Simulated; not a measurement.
Pd, omega (AlB2-type): geometry optimisation

Theory: DFT, BLYP, plane waves (420 eV) with PAW, scalar-relativistic. The PAW files were generated under PBE, with cores re-solved for the functional.

k-point mesh 8×8×12, Fermi-Dirac smearing 0.05 eV, starting moments 0.50 ×3 μB. Cell and atoms relax.

Starting structure:

```xyz
3
Lattice="4.3647 0.0000 0.0000 -2.1823 3.7799 0.0000 0.0000 0.0000 2.6755" Properties=species:S:1:pos:R:3 pbc="T T T"
Pd    0.0000    0.0000    0.0000
Pd    0.0000    2.5199    1.3378
Pd    2.1823    1.2600    1.3378
```

Question: The pressure at the start is 23.3 GPa. By how much does the volume change?

Answer: From 14.71 to 16.70 Å³ per atom, 13.5 %. The final cell has a = 4.608 Å, c = 2.725 Å (c/a = 0.591).

Question: How much energy does the relaxation gain?

Answer: 136.0 meV per atom.

Question: Which magnetic state does it end in?

Answer: non-magnetic.

Time and hardware: the BLYP relaxation behind this (3 atoms in its input) took 57 s of wall time on 2 threads (processor not recorded). The program was a development build.
